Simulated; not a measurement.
# WTe2: a single-point run

Wanted: a converged single-point run for WTe2, and a check of what comes out. The structure is shown as the input types it. The cell is built on a prototype (2H-MoS2 type) and needn't be the phase found in nature.

Method: density functional or hybrid calculation with the settings of its input, plane waves (as first typed).

## Step 1: The starting structure

It takes space group P6_3/mmc (No. 194, hexagonal). The conventional cell has a = 3.539 Å, b = 3.539 Å, c = 14.206 Å, α = 90.00°, β = 90.00°, γ = 120.00°. W (site symmetry -6m2) is surrounded by 6 Te at 2.72 Å. Around Te (site symmetry 3m) lie 3 W at 2.72 Å.

As a file:

```cif
data_structure
_symmetry_space_group_name_H-M 'P6_3/mmc'
_symmetry_Int_Tables_number 194
_cell_length_a 3.5393
_cell_length_b 3.5393
_cell_length_c 14.2055
_cell_angle_alpha 90.000
_cell_angle_beta 90.000
_cell_angle_gamma 120.000
_cell_volume 154.11
loop_
_atom_site_label
_atom_site_type_symbol
_atom_site_symmetry_multiplicity
_atom_site_Wyckoff_symbol
_atom_site_fract_x
_atom_site_fract_y
_atom_site_fract_z
_atom_site_occupancy
W1 W 2 c 0.33333 0.66667 0.25000 1
Te1 Te 4 f 0.66667 0.33333 0.37667 1
```

## Step 2: The calculation

input.yaml

```yaml
crystal:
  lattice:
    - [3.5393355524, 0.0, 0.0]
    - [-1.7696677762, 3.0651545009, 0.0]
    - [0.0, 0.0, 14.2055286971]
  atoms:
    - { symbol: W, position: [0.3333333333, 0.6666666667, 0.25] }
    - { symbol: W, position: [0.6666666667, 0.3333333333, 0.75] }
    - { symbol: Te, position: [0.6666666667, 0.3333333333, 0.376674115] }
    - { symbol: Te, position: [0.6666666667, 0.3333333333, 0.123325885] }
    - { symbol: Te, position: [0.3333333333, 0.6666666667, 0.876674115] }
    - { symbol: Te, position: [0.3333333333, 0.6666666667, 0.623325885] }
kpoints:
  mp_grid: { grid: [6, 6, 2] }
hamiltonian:
  xc: pbe
scf:
  occupations: { method: fixed }
  n_extra_bands: 5
  max_iter: 74
output:
  forces: true
  stress: true
  eigenvalues: true
basis:
  ecutwfc: 80
```

Started as:

```sh
> dft run input.yaml --threads 4 --pin off --max-ram 4608MiB --backend cpu --events-out ev --progress --plain --runs-dir out
```

Q: Will this input give a usable result? If not, why, and what should change?

This run ends as converged, with warnings (band overlap at count, cutoff below recommended, metallic iterate). It gives a pressure of -107 GPa and a largest force of 10.3 eV/Å, which is large.

In the input, basis.ecutwfc is 80. The basis cutoff is far too low: the plane waves can't represent the orbitals near the cores. The potentials' recommended cutoff is 420 eV.

To check: delete basis.ecutwfc (the default then holds).

Of two timed runs behind this (inputs of 6 atoms), the shorter took 1.2 s of wall time and the longer 4 s, on 4 threads of Arm Neoverse N1. For example: PBE single point, 4 s. The hosts were shared, and the program was a development build.
